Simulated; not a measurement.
The elements of this relaxed trial crystal are hidden behind letters.

```
lattice vectors (Å)
  -1.9766    1.9766    8.3780
   1.9766   -1.9766    8.3780
   1.9766    1.9766   -8.3780
fractional positions
X 0.4127 0.9127 0.5000
X 0.8721 0.3721 0.5000
X 0.0873 0.5873 0.5000
X 0.6279 0.1279 0.5000
X 0.2500 0.7500 0.5000
Z 0.0000 0.0000 0.0000
Q 0.3302 0.3302 0.0000
Q 0.6698 0.6698 0.0000
```

The calculation used DFT PBE, scalar-relativistic, plane waves, PAW. The final run on the 8-atom cell used 420 eV, a Γ-centred 12×12×12 mesh, 0.10 eV smearing and no spin polarisation.

| Item | Value |
| --- | --- |
| Space group | I-4m2 (No. 119) |
| Conventional cell | a = 3.953 Å, c = 16.756 Å |
| Volume per atom | 16.37 Å³ |
| Density | 2.25 g/cm³ |
| Energy over the elements | −0.16 eV/atom |
| Gap on the 12×12×12 mesh of the 8-atom cell | 0 eV (a metal) |

Energies are uncorrected and count from the elements' standard states at the same level.

Task: X is an s-block element of period 3, Z is a p-block element of period 3 and Q is a p-block element of period 2. Which elements are they?

Result: X = Mg, Z = Si, Q = N, so the formula is Mg5SiN2. Density times volume gives a mean mass of 2.25 × 16.37/1.6605 = 22.2 u per atom, and this set has 22.2 u. Mg on a site of symmetry 2mm has 2 N at 2.41 Å, 2 Si at 2.46 Å and 5 Mg at 2.73–2.88 Å; around Si lie 4 Mg at 2.46 Å and 4 Mg at 2.92 Å; N has 2 Mg at 2.10 Å and 4 Mg at 2.39–2.41 Å; 2 more sites not described. Other sets within the hints have nearly the same mass, so mass alone doesn't settle it; this one was computed.

Symmetry constrained the relaxation, so the result can be a saddle point. Another cell of the same search, in Cmcm, lies 109 meV/atom lower, so this cell isn't the stable form at this level.

Wall time of the runs, where recorded: PBE single point (2 runs, 8 atoms), 47 s each; PBE cell relaxation (3 runs, 8 to 16 atoms), 30 s to 9.6 min each. They ran on one thread of Intel Xeon Platinum 8259CL (Skylake/Cascade Lake). Launch command: `dft run input.yaml --threads 1 --pin off --max-ram 2560MiB --backend cpu --events-out ev --progress --plain --runs-dir out`. The times give a sense of scale, and aren't a controlled comparison. The hosts were shared with other jobs. The program was a development build.
